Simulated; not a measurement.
All numbers below come from an electronic-structure code, DFT PBE, scalar-relativistic, plane waves, PAW. Settings: cutoff 420 eV, Γ-centred meshes spaced at most about 0.3 Å⁻¹, and about 0.25 Å⁻¹ or finer for metals (2π included), Gaussian smearing. Spin is collinear.

All energies are static (0 K, no zero-point motion).

Compare these two cells of TiWSe3, each relaxed at this level.

A. (parallel moments up to 2.1 μB) Space group Pm-3m (No. 221), cubic, a = 4.933 Å. Ti is surrounded by 12 Se at 3.49 Å; Se has 2 W at 2.47 Å, 4 Ti at 3.49 Å and 8 Se at 3.49 Å; W is surrounded by 6 Se at 2.47 Å.

B. (parallel moments up to 3.6 μB, with smaller opposite ones on Se) Space group Pm-3m (No. 221), cubic, a = 4.888 Å. Ti is surrounded by 6 Se at 2.44 Å; around W lie 12 Se at 3.46 Å; Se is surrounded by 2 Ti at 2.44 Å, 4 W at 3.46 Å and 8 Se at 3.46 Å.

**Question.** Which arrangement of the elements on these sites is preferred, and by what margin?

**Answer.** A is lower, by 210 meV/atom. The two share one framework of sites and differ in which element sits where. A has the cubic perovskite type, space group Pm-3m (No. 221), 24.0 Å³/atom and no gap on its mesh; B has the cubic perovskite type, space group Pm-3m (No. 221), 23.4 Å³/atom and no gap. Counting Se atoms around Ti and W (those within 1.25 times the shortest such distance or 1.15 times the sum of covalent radii, 1.27 where that leaves under three; the shortest distance is added where it exceeds 1.18 times the sum of covalent radii), A has Ti 12 from 3.5 Å, W 6 and B has Ti 6, W 12 from 3.5 Å. Even the lower one lies +0.45 eV/atom against the reference forms of the elements (uncorrected), so neither is stable at this level. Both come from invented guesses. The lowest form computed isn't among them: it has space group P4mm (No. 99), 23.5 Å³/atom and lies 0.43 eV/atom below the best shown.

These runs have no spin–orbit coupling, which can matter for W. Another magnetic order may lie lower. Cells relaxed within their symmetry can be saddle points.
